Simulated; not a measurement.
A crystal relaxed with r2SCAN has space group I-42m (No. 121) and a = 6.268 Å, c = 12.525 Å.

```
atom  site       x       y       z
  Al    4d  0.0000  0.5000  0.2500
  Sb    8i  0.2395  0.7605  0.3708
  Al    2b  0.5000  0.5000  0.0000
  Xx    2a  0.0000  0.0000  0.0000
```

The r2SCAN gap is indirect, 1.32 eV (Γ to X), below the direct gap of 1.49 eV at Γ. A second conduction valley, at M, lies only 1 meV higher, so their order isn't settled. HSE06 gives an indirect gap of 1.59 eV, from Γ to X; the least direct gap is 1.71 eV at Γ. A second conduction valley, at M, lies only 31 meV higher, so their order isn't settled. Meshes: r2SCAN 6×6×6, HSE06 4×4×4.

Question: Which element is Xx?
A. Tl
B. Ga
C. B
D. In

Answer: D. Xx is In: an ordered 8-atom cell of Al3InSb4 on the zincblende lattice (I-42m). Al is surrounded by 4 Sb at 2.68 Å; Sb is surrounded by 3 Al at 2.67–2.68 Å and 1 In at 2.82 Å; Al is surrounded by 4 Sb at 2.67 Å; In is surrounded by 4 Sb at 2.82 Å.

The cell comes from a prototype generator: it can be a known phase or a hypothetical one. Spin polarisation is off.

Spin-orbit coupling is left out, which matters wherever the heavy atoms make up the band edges.

Time and hardware: 6 timed runs behind this (inputs of 8 atoms) took 27 s to 2.7 min of wall time each (median 73 s), on 2 threads of AMD EPYC 7R13 (Zen 3), plus one NVIDIA H100 GPU for 2 of the runs. The hosts were shared, and the program was a development build.
